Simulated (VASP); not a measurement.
## A VASP 6.6.1 single-point calculation on KH

INCAR

```
IBRION = -1
ISPIN = 2
ISIF = 2
LCHARG = .FALSE.
ALGO = Normal
ENCUT = 520
NSW = 0
EDIFF = 1E-7
SIGMA = 0.01
NELM = 120
ISMEAR = 0
METAGGA = R2SCAN
PREC = Accurate
NBANDS = 12
LREAL = .FALSE.
LASPH = .FALSE.
MAGMOM = 2 2
LWAVE = .FALSE.
```

KPOINTS

```
KPOINTS created by Atomic Simulation Environment
0
Gamma
8 8 8
0 0 0
```

POSCAR

```
K  H
 1.0000000000000000
     3.3405239173000001    0.0000000000000000    0.0000000000000000
     0.0000000000000000    3.3405239173000001    0.0000000000000000
     0.0000000000000000    0.0000000000000000    3.3405239173000001
 K   H
   1   1
Cartesian
  0.0000000000000000  0.0000000000000000  0.0000000000000000
  1.6702619586500000  1.6702619586500000  1.6702619586500000
```

The recommended PBE PAW datasets give the neutral cell 10 valence electrons.

Command

```
mpirun -np 1 vasp_std
```

OSZICAR

```
N       E                     dE             d eps       ncg     rms          rms(c)
DAV:   1     0.394225502578E+02    0.39423E+02   -0.49268E+03  1688   0.782E+02
DAV:   2    -0.158548379977E+02   -0.55277E+02   -0.53480E+02  1992   0.214E+02
DAV:   3    -0.176174951855E+02   -0.17627E+01   -0.17593E+01  2512   0.278E+01
DAV:   4    -0.176486876795E+02   -0.31192E-01   -0.31185E-01  2188   0.341E+00
DAV:   5    -0.176494074165E+02   -0.71974E-03   -0.71971E-03  2504   0.354E-01    0.130E+01
DAV:   6    -0.921154154078E+01    0.84379E+01   -0.88705E+00  1904   0.179E+01    0.484E+00
DAV:   7    -0.994965324687E+01   -0.73811E+00   -0.79517E-01  1848   0.524E+00    0.206E+00
DAV:   8    -0.992434922979E+01    0.25304E-01   -0.73695E-02  2008   0.175E+00    0.890E-01
DAV:   9    -0.993517709400E+01   -0.10828E-01   -0.22996E-02  1732   0.106E+00    0.422E-01
DAV:  10    -0.993748346474E+01   -0.23064E-02   -0.23941E-03  1848   0.460E-01    0.203E-01
DAV:  11    -0.993796656709E+01   -0.48310E-03   -0.83677E-04  1824   0.293E-01    0.656E-02
DAV:  12    -0.993804707020E+01   -0.80503E-04   -0.11518E-04  1804   0.102E-01    0.325E-02
DAV:  13    -0.993805435934E+01   -0.72891E-05   -0.10359E-05  2016   0.270E-02    0.154E-02
DAV:  14    -0.993805572590E+01   -0.13666E-05   -0.30979E-06  1792   0.160E-02    0.268E-03
DAV:  15    -0.993805604631E+01   -0.32041E-06   -0.64124E-07  1796   0.825E-03    0.941E-04
DAV:  16    -0.993805610419E+01   -0.57886E-07   -0.62867E-08  1900   0.258E-03
   1 F= -.99380561E+01 E0= -.99380561E+01  d E =-.235955-170  mag=     0.0000
```

It converged. Results: pressure 0.4 GPa; magnetic moment of the cell 0.00 μB.

On sound settings r²SCAN gives a gap of 2.84 eV on its mesh and a pressure of 0.4 GPa for the intended cell.

The run took about 92 s on one core of a shared host (Intel Xeon Platinum 8488C) and held 0.19 GiB at most.
